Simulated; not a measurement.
SnS:

```
Sn S
1.0
     3.66318    0.00000    0.00000
     0.00000    3.66318    0.00000
     0.00000    0.00000    3.66318
Sn S
1 1
Direct
  0.00000 0.00000 0.00000
  0.50000 0.50000 0.50000
```

The cell was built by a generator and needn't be a form met in nature.

- Program: an electronic-structure code
- Task: relaxation of cell and atoms
- Functional: PBE0
- Potentials or basis: built-in PAW
- Cutoff: 420 eV (not typed: the program's choice for these potentials)
- k mesh: 4 × 4 × 4
- Occupations: fermi-dirac, width 0.05 eV
- Spin: no spin polarisation

At the start: volume 24.58 Å³/atom.

**Question.** Where does the relaxation end?

**Answer.** It ends after 5 steps and the volume is 21.95 Å³/atom (-10.7 %); space group Pm-3m (No. 221, to 0.05 Å).

The path:
```tsv
step	energy change (eV)	largest force (eV/Å)	volume (Å³)
1	0.0000	0.0000	49.16
2	-0.1044	0.0000	42.52
3	-0.1135	0.0000	44.17
4	-0.1140	0.0000	43.90
5	-0.1130	0.0000	43.90
```

Final structure:
```xyz
2
Lattice="3.5277 0.0000 0.0000 0.0000 3.5277 0.0000 0.0000 0.0000 3.5277" Properties=species:S:1:pos:R:3 pbc="T T T"
Sn    0.0000    0.0000    0.0000
S     1.7639    1.7639    1.7639
```

Caveat: the k mesh is coarse (spacing up to 0.43 Å⁻¹), so the values aren't converged, least of all with exact exchange; the plane-wave basis is chosen anew once the cell has moved, so the energies of steps on either side of that aren't comparable; the PAW data sets come from PBE, with cores solved anew for the run's functional, which leaves a small shift of forces and pressure.

Cost: the PBE0 cell relaxation behind this (2 atoms in its input) needed 29 s (wall time) on one NVIDIA H100 GPU, with 2 threads of AMD EPYC 7R13 (Zen 3). The host was shared, so the time is rough. The program was a development build.
